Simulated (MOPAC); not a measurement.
# MgI2 at PM7: moving one setting at a time

Which settings matter? One reference run, then one change at a time; some changes are unwise on purpose.

Method: PM7, atoms fixed, no spin polarisation, in MOPAC 23.2.5.

## (1) Starting point

The structure is trigonal, space group P-3m1 (No. 164). Conventional cell: a = 4.157 Å, b = 4.157 Å, c = 6.873 Å, α = 90.00°, β = 90.00°, γ = 120.00°. Mg (site symmetry -3m) has 6 I at 2.92 Å as nearest neighbours. Around I (site symmetry 3m) lie 3 Mg at 2.92 Å.

As a file:

```
CELL_PARAMETERS angstrom
4.15721 0.00000 0.00000
-2.07861 3.60025 0.00000
0.00000 0.00000 6.87333
ATOMIC_POSITIONS crystal
Mg 0.00000 0.00000 0.00000
I 0.33333 0.66667 0.24262
I 0.66667 0.33333 0.75738
```

The structure type (1T (CdI2) bulk) is imposed and need not be the compound's stable one.

## (2) The reference run

The gap of PM6 and PM7 is a difference of Hartree-Fock-like orbital energies, with no screening; it often comes out too large, and it hangs on the parameters.

File run.mop:

```
PM7 1SCF GRADIENTS AUX(PRECISION=6) THREADS=1
crystal as a cluster of 3x3x2 conventional cells

Mg 0.000000 1 0.000000 1 0.000000 1
I 0.000000 1 2.400168 1 1.667621 1
I 2.078607 1 1.200084 1 5.205705 1
Mg 0.000000 1 0.000000 1 6.873325 1
I 0.000000 1 2.400168 1 8.540946 1
I 2.078607 1 1.200084 1 12.079030 1
Mg -2.078607 1 3.600252 1 0.000000 1
I -2.078607 1 6.000420 1 1.667621 1
I -0.000000 1 4.800336 1 5.205705 1
Mg -2.078607 1 3.600252 1 6.873325 1
I -2.078607 1 6.000420 1 8.540946 1
I -0.000000 1 4.800336 1 12.079030 1
Mg -4.157213 1 7.200504 1 0.000000 1
I -4.157213 1 9.600672 1 1.667621 1
I -2.078607 1 8.400588 1 5.205705 1
Mg -4.157213 1 7.200504 1 6.873325 1
I -4.157213 1 9.600672 1 8.540946 1
I -2.078607 1 8.400588 1 12.079030 1
Mg 4.157213 1 0.000000 1 0.000000 1
I 4.157213 1 2.400168 1 1.667621 1
I 6.235820 1 1.200084 1 5.205705 1
Mg 4.157213 1 0.000000 1 6.873325 1
I 4.157213 1 2.400168 1 8.540946 1
I 6.235820 1 1.200084 1 12.079030 1
Mg 2.078607 1 3.600252 1 0.000000 1
I 2.078607 1 6.000420 1 1.667621 1
I 4.157213 1 4.800336 1 5.205705 1
Mg 2.078607 1 3.600252 1 6.873325 1
I 2.078607 1 6.000420 1 8.540946 1
I 4.157213 1 4.800336 1 12.079030 1
Mg 0.000000 1 7.200504 1 0.000000 1
I 0.000000 1 9.600672 1 1.667621 1
I 2.078607 1 8.400588 1 5.205705 1
Mg 0.000000 1 7.200504 1 6.873325 1
I 0.000000 1 9.600672 1 8.540946 1
I 2.078607 1 8.400588 1 12.079030 1
Mg 8.314426 1 0.000000 1 0.000000 1
I 8.314426 1 2.400168 1 1.667621 1
I 10.393033 1 1.200084 1 5.205705 1
Mg 8.314426 1 0.000000 1 6.873325 1
I 8.314426 1 2.400168 1 8.540946 1
I 10.393033 1 1.200084 1 12.079030 1
Mg 6.235820 1 3.600252 1 0.000000 1
I 6.235820 1 6.000420 1 1.667621 1
I 8.314426 1 4.800336 1 5.205705 1
Mg 6.235820 1 3.600252 1 6.873325 1
I 6.235820 1 6.000420 1 8.540946 1
I 8.314426 1 4.800336 1 12.079030 1
Mg 4.157213 1 7.200504 1 0.000000 1
I 4.157213 1 9.600672 1 1.667621 1
I 6.235820 1 8.400588 1 5.205705 1
Mg 4.157213 1 7.200504 1 6.873325 1
I 4.157213 1 9.600672 1 8.540946 1
I 6.235820 1 8.400588 1 12.079030 1
Tv 12.471639 1 0.000000 1 0.000000 1
Tv -6.235820 1 10.800756 1 0.000000 1
Tv 0.000000 1 0.000000 1 13.746651 1
```

Command:

```console
> mopac run.mop
```

Output, shortened:

```text
[...]
           Empirical Formula: Mg18 I36  =    54 atoms
[...]
     SCF FIELD WAS ACHIEVED
[...]
                                                       MOPAC v23.2.5 Linux
          FINAL HEAT OF FORMATION =      -1389.61511 KCAL/MOL =   -5814.14963 KJ/MOL
          H.o.F. per unit cell    =        -77.20084 KCAL, for 18 unit cells, unit cell = Mg1 I2
          GRADIENT NORM           =        318.75802          =       43.37747 PER ATOM
          IONIZATION POTENTIAL    =          9.548003 EV
          HOMO LUMO ENERGIES (EV) =         -9.548 -0.202
          NO. OF FILLED LEVELS    =        144
          MOLECULAR WEIGHT        =       5006.0520         POINT GROUP:  C1
          VOLUME OF UNIT CELL     =       1851.717 CUBIC ANGSTROMS
          DENSITY                 =          4.489 GRAMS/CC
                              A   =         12.472 ANGSTROMS
                              B   =         12.472 ANGSTROMS
                              C   =         13.747 ANGSTROMS
[...]
                             CARTESIAN COORDINATES
   1   Mg        0.000000000     0.000000000     0.000000000
   2    I        0.000000000     2.400168000     1.667621000
   3    I        2.078607000     1.200084000     5.205705000
   4   Mg        0.000000000     0.000000000     6.873325000
   5    I        0.000000000     2.400168000     8.540946000
   6    I        2.078607000     1.200084000    12.079030000
   7   Mg       -2.078607000     3.600252000     0.000000000
   8    I       -2.078607000     6.000420000     1.667621000
   9    I       -0.000000000     4.800336000     5.205705000
  10   Mg       -2.078607000     3.600252000     6.873325000
  11    I       -2.078607000     6.000420000     8.540946000
  12    I       -0.000000000     4.800336000    12.079030000
  13   Mg       -4.157213000     7.200504000     0.000000000
[...]
              NET ATOMIC CHARGES AND DIPOLE CONTRIBUTIONS
  ATOM NO.   TYPE          CHARGE      No. of ELECS.   s-Pop       p-Pop       d-Pop
    1         Mg           0.939425        1.0606     0.68334     0.37723
    2          I          -0.469713        7.4697     1.89552     5.56955     0.00464
    3          I          -0.469712        7.4697     1.89552     5.56955     0.00464
    4         Mg           0.939425        1.0606     0.68334     0.37723
    5          I          -0.469713        7.4697     1.89552     5.56955     0.00464
    6          I          -0.469713        7.4697     1.89552     5.56955     0.00464
    7         Mg           0.939425        1.0606     0.68334     0.37723
    8          I          -0.469713        7.4697     1.89552     5.56955     0.00464
    9          I          -0.469712        7.4697     1.89552     5.56955     0.00464
   10         Mg           0.939425        1.0606     0.68334     0.37723
   11          I          -0.469713        7.4697     1.89552     5.56955     0.00464
   12          I          -0.469713        7.4697     1.89552     5.56955     0.00464
[...]
 * JOB ENDED NORMALLY *
[...]
```

It took 4.6 s on 1 thread of Arm Neoverse V1, shared host; peak memory 0.05 GiB.

Gap 9.35 eV. The 54 atoms of the cluster fold only a few k-points onto the zone centre, so gap and energy may not be converged in the cluster's size.

## (3) Change: CUTOFP = 40

run.mop, as its differences from that of step 2:

```diff
@@ -1,2 +1,2 @@
-PM7 1SCF GRADIENTS AUX(PRECISION=6) THREADS=1
+PM7 1SCF CUTOFP=40 GRADIENTS AUX(PRECISION=6) THREADS=1
 crystal as a cluster of 3x3x2 conventional cells
```

Command:

```console
> mopac run.mop
```

Output, shortened:

```text
[...]
           Empirical Formula: Mg18 I36  =    54 atoms
[...]
     SCF FIELD WAS ACHIEVED
[...]
                                                       MOPAC v23.2.5 Linux
          FINAL HEAT OF FORMATION =      -1385.79503 KCAL/MOL =   -5798.16641 KJ/MOL
          H.o.F. per unit cell    =        -76.98861 KCAL, for 18 unit cells, unit cell = Mg1 I2
          GRADIENT NORM           =        327.70314          =       44.59475 PER ATOM
          IONIZATION POTENTIAL    =          9.543364 EV
          HOMO LUMO ENERGIES (EV) =         -9.543 -0.214
          NO. OF FILLED LEVELS    =        144
          MOLECULAR WEIGHT        =       5006.0520         POINT GROUP:  C1
          VOLUME OF UNIT CELL     =       1851.717 CUBIC ANGSTROMS
          DENSITY                 =          4.489 GRAMS/CC
                              A   =         12.472 ANGSTROMS
                              B   =         12.472 ANGSTROMS
                              C   =         13.747 ANGSTROMS
[...]
              NET ATOMIC CHARGES AND DIPOLE CONTRIBUTIONS
  ATOM NO.   TYPE          CHARGE      No. of ELECS.   s-Pop       p-Pop       d-Pop
    1         Mg           0.936781        1.0632     0.68418     0.37904
    2          I          -0.468390        7.4684     1.89547     5.56828     0.00465
    3          I          -0.468390        7.4684     1.89547     5.56828     0.00465
    4         Mg           0.936780        1.0632     0.68418     0.37904
    5          I          -0.468390        7.4684     1.89547     5.56828     0.00465
    6          I          -0.468390        7.4684     1.89547     5.56828     0.00465
    7         Mg           0.936781        1.0632     0.68418     0.37904
    8          I          -0.468390        7.4684     1.89547     5.56828     0.00465
    9          I          -0.468390        7.4684     1.89547     5.56828     0.00465
   10         Mg           0.936780        1.0632     0.68418     0.37904
   11          I          -0.468390        7.4684     1.89547     5.56828     0.00465
   12          I          -0.468390        7.4684     1.89547     5.56828     0.00465
[...]
 * JOB ENDED NORMALLY *
[...]
```

Run time: 5.8 s. Hardware: 1 thread of Arm Neoverse V1, shared host; peak memory 0.052 GiB.

Against the reference run the gap moves by -0.02 eV and the energy by +3.1 meV/atom.

## (4) Change: method = MNDOD

run.mop, as its differences from that of step 3:

```diff
@@ -1,2 +1,2 @@
-PM7 1SCF CUTOFP=40 GRADIENTS AUX(PRECISION=6) THREADS=1
+MNDOD 1SCF GRADIENTS AUX(PRECISION=6) THREADS=1
 crystal as a cluster of 3x3x2 conventional cells
```

Command:

```console
> mopac run.mop
```

Output, shortened:

```text
[...]
           Empirical Formula: Mg18 I36  =    54 atoms
[...]
     SCF FIELD WAS ACHIEVED
[...]
                                                       MOPAC v23.2.5 Linux
          FINAL HEAT OF FORMATION =      -1971.13763 KCAL/MOL =   -8247.23984 KJ/MOL
          H.o.F. per unit cell    =       -109.50765 KCAL, for 18 unit cells, unit cell = Mg1 I2
          GRADIENT NORM           =        680.05282          =       92.54347 PER ATOM
          IONIZATION POTENTIAL    =         10.563365 EV
          HOMO LUMO ENERGIES (EV) =        -10.563 -3.297
          NO. OF FILLED LEVELS    =        144
          MOLECULAR WEIGHT        =       5006.0520         POINT GROUP:  C1
          VOLUME OF UNIT CELL     =       1851.717 CUBIC ANGSTROMS
          DENSITY                 =          4.489 GRAMS/CC
                              A   =         12.472 ANGSTROMS
                              B   =         12.472 ANGSTROMS
                              C   =         13.747 ANGSTROMS
[...]
              NET ATOMIC CHARGES AND DIPOLE CONTRIBUTIONS
  ATOM NO.   TYPE          CHARGE      No. of ELECS.   s-Pop       p-Pop       d-Pop
    1         Mg           0.618531        1.3815     0.48780     0.89367
    2          I          -0.309431        7.3094     1.82358     5.46829     0.01757
    3          I          -0.309195        7.3092     1.82359     5.46804     0.01757
    4         Mg           0.618530        1.3815     0.48780     0.89367
    5          I          -0.309431        7.3094     1.82358     5.46829     0.01757
    6          I          -0.309194        7.3092     1.82359     5.46804     0.01757
    7         Mg           0.618507        1.3815     0.48780     0.89370
    8          I          -0.309253        7.3093     1.82358     5.46810     0.01757
    9          I          -0.309377        7.3094     1.82360     5.46821     0.01757
   10         Mg           0.618506        1.3815     0.48780     0.89370
   11          I          -0.309253        7.3093     1.82359     5.46810     0.01757
   12          I          -0.309377        7.3094     1.82360     5.46821     0.01757
[...]
 * JOB ENDED NORMALLY *
[...]
```

Wall time 6.8 s (1 thread of Arm Neoverse V1, shared host); peak memory 0.05 GiB.

Totals of another method or basis aren't compared here.

## (5) Change: method = PM6-D3H4

run.mop, as its differences from that of step 4:

```diff
@@ -1,2 +1,2 @@
-MNDOD 1SCF GRADIENTS AUX(PRECISION=6) THREADS=1
+PM6-D3H4 1SCF GRADIENTS AUX(PRECISION=6) THREADS=1
 crystal as a cluster of 3x3x2 conventional cells
```

Command:

```console
> mopac run.mop
```

Output, shortened:

```text
[...]
           Empirical Formula: Mg18 I36  =    54 atoms
[...]
     SCF FIELD WAS ACHIEVED
[...]
                                                       MOPAC v23.2.5 Linux
          FINAL HEAT OF FORMATION =      -1534.89639 KCAL/MOL =   -6422.00650 KJ/MOL
          H.o.F. per unit cell    =        -85.27202 KCAL, for 18 unit cells, unit cell = Mg1 I2
          GRADIENT NORM           =         81.31613          =       11.06572 PER ATOM
          IONIZATION POTENTIAL    =          8.119490 EV
          HOMO LUMO ENERGIES (EV) =         -8.119 -2.212
          NO. OF FILLED LEVELS    =        144
          MOLECULAR WEIGHT        =       5006.0520         POINT GROUP:  C1
          VOLUME OF UNIT CELL     =       1851.717 CUBIC ANGSTROMS
          DENSITY                 =          4.489 GRAMS/CC
                              A   =         12.472 ANGSTROMS
                              B   =         12.472 ANGSTROMS
                              C   =         13.747 ANGSTROMS
[...]
              NET ATOMIC CHARGES AND DIPOLE CONTRIBUTIONS
  ATOM NO.   TYPE          CHARGE      No. of ELECS.   s-Pop       p-Pop       d-Pop
    1         Mg           0.997013        1.0030     0.79516     0.20783
    2          I          -0.498561        7.4986     1.95965     5.53621     0.00270
    3          I          -0.498483        7.4985     1.95965     5.53613     0.00270
    4         Mg           0.997012        1.0030     0.79516     0.20783
    5          I          -0.498564        7.4986     1.95965     5.53622     0.00270
    6          I          -0.498485        7.4985     1.95965     5.53614     0.00270
    7         Mg           0.997014        1.0030     0.79516     0.20783
    8          I          -0.498505        7.4985     1.95965     5.53616     0.00270
    9          I          -0.498538        7.4985     1.95965     5.53619     0.00270
   10         Mg           0.997013        1.0030     0.79516     0.20783
   11          I          -0.498508        7.4985     1.95965     5.53616     0.00270
   12          I          -0.498539        7.4985     1.95965     5.53619     0.00270
[...]
 * JOB ENDED NORMALLY *
[...]
```

It took 5.9 s on 1 thread of Arm Neoverse V1, shared host; peak memory 0.057 GiB.

Totals of another method or basis aren't compared here.

(Part 1 of 2 ends here.)
